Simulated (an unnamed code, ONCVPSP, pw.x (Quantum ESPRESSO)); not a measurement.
# Equation-of-state test of one ONCV potential (Si (Z = 14))

ONCVPSP 4.0.1.1 (patched build) input, shortened (lines: element, Z, core and valence counts, functional; n l f; lmax; l rc ep ncon nbas qcut; lloc lpopt rc5 dvloc0; l nproj debl; icmod fcfact rcfact), PBE, scalar-relativistic:

```
  Si 14.00    3    2        4      upf
    1    0    2.00
    2    0    2.00
    2    1    6.00
    3    0    2.00
    3    1    2.00
    2
    0    1.80    0.00    4    7    4.40
    1    1.85    0.00    5    9    4.40
    2    1.80    0.11    4    8    5.00
    4    5    1.60    0.00
    0    1    3.40
    1    2    1.70
    2    2    1.30
    3    5.00    1.60
```

Crystal test: diamond Si in pw.x 7.5, no spin, 8³ k-points, Fermi–Dirac smearing 0.01 Ry, cutoffs 50/200 Ry. The reference is all-electron LAPW (unnamed code) with the same functional, mesh and smearing; V0 and B0 come from Birch–Murnaghan fits to the pressures at five volumes. Errors are pseudo minus all-electron; Δ is the rms difference of the E(V) curves that follow from these fits, minima aligned, over ±6 % about the mean V0. Mesh and smearing are coarse, so the numbers serve the comparison and aren't converged zero-temperature values; the lattice is a test structure that the element need not adopt.

All-electron: a0 = 5.469 Å (V0 = 20.45 Å³/atom), B0 = 88.5 GPa.

Q: How far does the potential miss the all-electron equation of state?

A: mean pressure error (GPa): -0.80; a0 (Å): 5.453; a0 error (%): -0.30; B0 error (%): +3.7; Δ (meV/atom): 3.6.

```
V (Å³/atom)  P all-electron (GPa)  P pseudo (GPa)
     19.440                  5.01            4.20
     19.951                  2.31            1.50
     20.463                 -0.05           -0.86
     20.975                 -2.12           -2.92
     21.486                 -3.93           -4.72
```

Q: At the middle volume, how do free energy and pressure move when the wave cutoff is lowered (ecutrho kept at four times it)?

A:

```json
{"cutoff (Ry)": "22", "shift of F (meV/atom)": "+5.4", "shift of P (GPa)": "-0.09"}
{"cutoff (Ry)": "30", "shift of F (meV/atom)": "+2.1", "shift of P (GPa)": "-0.01"}
{"cutoff (Ry)": "40", "shift of F (meV/atom)": "+0.6", "shift of P (GPa)": "+0.01"}
```

Input at the middle volume:

```
&control
  calculation='scf', prefix='x', pseudo_dir='./', outdir='./tmp', tstress=.true., disk_io='none'
/
&system
  ibrav=0, nat=2, ntyp=1, ecutwfc=50, ecutrho=200, nbnd=11,
  occupations='smearing', smearing='fd', degauss=0.01
/
&electrons
  conv_thr=1e-09, mixing_beta=0.4, electron_maxstep=70
/
ATOMIC_SPECIES
Si 1.0 Si.UPF
CELL_PARAMETERS angstrom
  0.00000000 2.73520428 2.73520428
  2.73520428 0.00000000 2.73520428
  2.73520428 2.73520428 0.00000000
ATOMIC_POSITIONS crystal
Si 0.0000 0.0000 0.0000
Si 0.2500 0.2500 0.2500
K_POINTS automatic
8 8 8 0 0 0
```

```bash
pw.x < Si.scf.in > Si.scf.out
```

Lines of the output:

```
Message from routine setup:
     using ibrav=0 with symmetry is DISCOURAGED, use correct ibrav instead
     lattice parameter (alat)  =       7.3098  a.u.
     unit-cell volume          =     276.1823 (a.u.)^3
     number of electrons       =         8.00
     number of Kohn-Sham states=           11
     kinetic-energy cutoff     =      50.0000  Ry
     charge density cutoff     =     200.0000  Ry
     scf convergence threshold =      1.0E-09
     Exchange-correlation= PBE
     number of k points=    29  Fermi-Dirac smearing, width (Ry)=  0.0100
     iteration #  1     ecut=    50.00 Ry     beta= 0.40
     total energy              =     -18.52586915 Ry
     estimated scf accuracy    <       0.05540604 Ry
     iteration #  2     ecut=    50.00 Ry     beta= 0.40
     total energy              =     -18.52305450 Ry
     estimated scf accuracy    <       0.01552027 Ry
     iteration #  3     ecut=    50.00 Ry     beta= 0.40
     total energy              =     -18.52374591 Ry
     estimated scf accuracy    <       0.00019589 Ry
     iteration #  4     ecut=    50.00 Ry     beta= 0.40
     total energy              =     -18.52376175 Ry
     estimated scf accuracy    <       0.00000186 Ry
     iteration #  5     ecut=    50.00 Ry     beta= 0.40
     total energy              =     -18.52376239 Ry
     estimated scf accuracy    <       0.00000017 Ry
     iteration #  6     ecut=    50.00 Ry     beta= 0.40
     total energy              =     -18.52376243 Ry
     estimated scf accuracy    <          7.6E-09 Ry
     iteration #  7     ecut=    50.00 Ry     beta= 0.40
     the Fermi energy is     6.2660 ev
!    total energy              =     -18.52376243 Ry
     estimated scf accuracy    <          7.0E-10 Ry
     smearing contrib. (-TS)   =      -0.00027374 Ry
     The total energy is F=E-TS. E is the sum of the following terms:
     one-electron contribution =       5.08501657 Ry
     hartree contribution      =       1.11232513 Ry
     xc contribution           =      -8.04597629 Ry
     ewald contribution        =     -16.67485410 Ry
     convergence has been achieved in   7 iterations
          total   stress  (Ry/bohr**3)                   (kbar)     P=       -8.56
     Message from routine punch:
     Nothing written, as per user request (disk_io='none')
```

The run at the middle volume (29 k-points, 7 iterations) took about 15 s on one core of a shared host (Neoverse-N1, 64 threads, 124 GiB, load 61).
